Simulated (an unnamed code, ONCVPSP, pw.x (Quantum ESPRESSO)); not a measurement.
Si: does the ONCV potential hold in the solid?

silicon, optimised norm-conserving Vanderbilt (ONCV), made with ONCVPSP 4.0.1.1 (patched build) (LDA (Perdew-Wang 92), scalar-relativistic). Core [Ne], reference 3s2 3p2. Waves: 3s: rc 1.65 bohr, ncon 4, nbas 8, qcut 4 1/bohr, 2 projectors, debl 0.5 Ha; 3p: rc 1.70 bohr, ncon 4, nbas 9, qcut 4.7 1/bohr, 1 projector. Local part: polynomial inside 1.50 bohr (lpopt 5, dvloc0 0 Ha). Core correction: Teter function, fcfact 2.75, rcfact 1.2.

Crystal test: bcc Si in pw.x 7.5, no spin, 15³ k-points, Fermi–Dirac smearing 0.01 Ry, cutoffs 60/240 Ry. The reference is all-electron LAPW (unnamed code) with the same functional, mesh and smearing; V0 and B0 come from Birch–Murnaghan fits to the pressures at five volumes. Errors are pseudo minus all-electron; Δ is the rms difference of the E(V) curves that follow from these fits, minima aligned, over ±6 % about the mean V0. Mesh and smearing are coarse, so the numbers serve the comparison and aren't converged zero-temperature values; the lattice is a test structure that the element need not adopt.

```csv
V (Å³/atom),P all-electron (GPa),P pseudo (GPa)
13.383,6.06,10.22
13.735,2.95,6.77
14.087,0.22,3.74
14.439,-2.17,1.07
14.791,-4.26,-1.28
```

All-electron: a0 = 3.045 Å (V0 = 14.12 Å³/atom), B0 = 101.1 GPa.

Pseudopotential: mean pressure error (GPa): +3.54; a0 (Å): 3.079; a0 error (%): +1.11; B0 error (%): -3.1; Δ (meV/atom): 10.4. This is a poor potential for the solid.

Q: At the middle volume, how do free energy and pressure move when the wave cutoff is lowered (ecutrho kept at four times it)?

A:

```csv
cutoff (Ry),shift of F (meV/atom),shift of P (GPa)
27,+9.3,-0.14
36,+2.9,-0.02
48,+2.0,+0.03
```

The run at the middle volume (120 k-points, 5 iterations) took about 9.7 s on one core of a shared host (Neoverse-N1, 64 threads, 124 GiB, load 60).
